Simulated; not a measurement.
All numbers below come from an electronic-structure code, DFT PBE, scalar-relativistic, plane waves, PAW. All cells share a 420 eV cutoff and Γ-centred k meshes spaced at most about 0.3 Å⁻¹ (about 0.25 or finer for metals, 2π included). No spin polarisation.

Temperature and zero-point effects are left out.

Two relaxed structures of AlIn3Sb4:

A.

```xyz
8
Lattice="-3.2634 3.2634 6.5252 3.2634 -3.2634 6.5252 3.2634 3.2634 -6.5252" Properties=species:S:1:pos:R:3 pbc="T T T"
Al    0.0000    0.0000    0.0000
In    0.0000    3.2634    3.2626
In    0.0000    0.0000    6.5252
In    3.2634    0.0000    3.2626
Sb    1.5598    1.5598    1.5740
Sb    1.7036   -1.7036    4.9512
Sb    1.7036    1.7036    8.0992
Sb   -1.7036    1.7036    4.9512
```

B.

```xyz
8
Lattice="4.6140 0.0000 0.0000 0.0000 4.6140 0.0000 0.0000 0.0000 13.0737" Properties=species:S:1:pos:R:3 pbc="T T T"
Al    2.3070    2.3070    0.0000
In    0.0000    0.0000    9.9058
In    0.0000    0.0000    3.1678
In    2.3070    2.3070    6.5368
Sb    2.3070    0.0000   11.6039
Sb    0.0000    2.3070    1.4698
Sb    2.3070    0.0000    4.8516
Sb    0.0000    2.3070    8.2221
```

Question: Which placement of the atoms is lower in energy, and by how much?

Answer: A is lower, by 6 meV/atom. The two share one framework of sites and differ in which element sits where. A has Al and In ordered on zinc blende sites, space group I-42m (No. 121), 34.7 Å³/atom and no gap on its mesh; B has Al and In ordered on zinc blende sites, space group P-4m2 (No. 115), 34.8 Å³/atom and no gap. Counting Sb atoms around Al and In (those within 1.25 times the shortest such distance or 1.15 times the sum of covalent radii), A and B both have Al 4, In 4. Both come from invented guesses.

The k mesh leaves some 4 meV/atom of noise in the energy of each metallic cell. These runs have no spin–orbit coupling, which can matter for Sb. The zero gap of I-42m, P-4m2 may come from the functional, which often closes small gaps. Cells relaxed within their symmetry can be saddle points.
